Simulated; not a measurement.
## SiS2 (3R-MoS2 type) from LDA to hybrids

All numbers come from a PAW code. No spin polarisation and no zero-point or thermal motion; the cell was built from a prototype and may be hypothetical.

Structure: SiS2, 3R-MoS2 type, at its r2SCAN+rVV10 minimum. It is trigonal, R3m (No. 160); a = 3.227 Å, c = 18.030 Å in the conventional setting, 18.06 Å³ an atom. Around Si lie 6 S at 2.36 Å; around S lie 3 Si at 2.36 Å.

```
CELL_PARAMETERS angstrom
1.61326 0.93142 6.00994
-1.61326 0.93142 6.00994
0.00000 -1.86284 6.00994
ATOMIC_POSITIONS crystal
Si 0.00000 0.00000 0.00000
S 0.41364 0.41364 0.41364
S 0.25303 0.25303 0.25303
```

Band edges at fixed r2SCAN+rVV10 geometry:
```csv
level,k mesh,gap (eV),kind,edges,least direct gap (eV),rough cost
LDA,10×10×10,none (overlap 0.05),–,–,–,18 core-seconds
PBE,10×10×10,0.09,indirect,"T → (0.200, 0.200, -0.300)",1.04,19 core-seconds
r2SCAN,10×10×10,0.35,indirect,"T → (0.203, 0.203, -0.312)",1.34,40 core-seconds
HSE06,6×6×6,0.77,indirect,"T → (0.203, 0.203, -0.312)",1.85,9 core-minutes
PBE0,6×6×6,1.47,indirect,"T → (0.203, 0.203, -0.312)",2.56,9 core-minutes
```
LDA, PBE, r2SCAN, HSE06: smearing of 0.02 eV; the others have fixed occupations.
Wave cutoffs: 420 eV, 500 eV (r2SCAN).
Points off the special ones are mesh points or PBE's searched band edges, reused at the other levels.
Costs come from shared machines and give only the order; PBE's includes the band path.

With HSE06 the valence top lies at T and the conduction bottom at k = (0.203, 0.203, -0.312), 0.77 eV higher; the smallest vertical gap, at k = (1/6, 1/6, -1/3), is 1.85 eV.

r2SCAN covers 37 % of the step from PBE to HSE06, while HSE06 needs about 13 times r2SCAN's cost (on a coarser mesh). The levels disagree on the kind of gap: indirect with PBE, r2SCAN, HSE06, PBE0; no gap with LDA.

Gaps or overlaps of about a tenth of an eV are at the limit of these meshes: between the points read a gap can be smaller or closed.

Coordinates of k points refer to the reciprocal vectors of the primitive cell of the runs.
